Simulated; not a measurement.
## A strain series on MgCl2 (CdI2 type): isotropic on every length

MgCl2 in the CdI2 structure, relaxed with r2SCAN+rVV10 in a PAW code, then strained (isotropic on every length; changes of length per length, axes as in the cell below) with the atoms relaxed again within the symmetry that is left. It is trigonal, P-3m1 (No. 164); a = 3.622 Å, c = 5.829 Å in the conventional setting, 22.08 Å³ an atom. Mg has 6 Cl at 2.50 Å; Cl has 3 Mg at 2.50 Å. No spin polarisation. The prototype was imposed, so other structures may be more stable.

```
Mg Cl
1.0
     3.62230    0.00000    0.00000
    -1.81115    3.13701    0.00000
     0.00000    0.00000    5.82913
Mg Cl
1 2
Direct
  0.00000 0.00000 0.00000
  0.33333 0.66667 0.23475
  0.66667 0.33333 0.76525
```

Gaps are the least over each mesh (PBE 12×12×4, r2SCAN 12×12×4, HSE06 6×6×4 when unstrained) and the special points, which keep their unstrained names.

```csv
strain (%),"gap, PBE (eV)","gap, r2SCAN (eV)","gap, HSE06 (eV)","edges, HSE06"
-2.5,5.818,6.701,7.231,Γ
-0.49,5.603,6.463,7.003,Γ
0.0,5.554,6.408,6.951,Γ
```

Problem. Estimate the row for a strain of +5.8 %.

Solution.
```csv
strain (%),"gap, PBE (eV)","gap, r2SCAN (eV)","gap, HSE06 (eV)","edges, HSE06"
+5.8,4.997,5.811,6.367,Γ–K (0.19) → Γ
```

Between zero and the nearest strains the slope of the HSE06 gap against strain is -0.107 eV per percent for negative and -0.101 for positive strain.

Where an edge lies off the special points, it is a point of the mesh or the k point where a search put PBE's edge or least direct gap, reused for the other functionals, whose own edges may lie a little apart.

The meshes of the hybrids are coarse, so their gaps aren't converged to the digits shown.

Wall-clock times with 3 atoms in the input: PBE single point (4 runs), 1.1 to 6.4 s each; r2SCAN single point (4 runs), 2.6 to 13 s each; HSE06 single point (4 runs), 17 s to 3.7 min each. They ran on 2 to 4 threads of Arm Neoverse V2 (where recorded). Launch command of the longest: `dft run input.yaml --threads 4 --pin off --max-ram 3686MiB --backend cpu --events-out ev --progress --plain --runs-dir out`. Each time covers all that its run computed. Some hosts were shared, and the program was a development build.
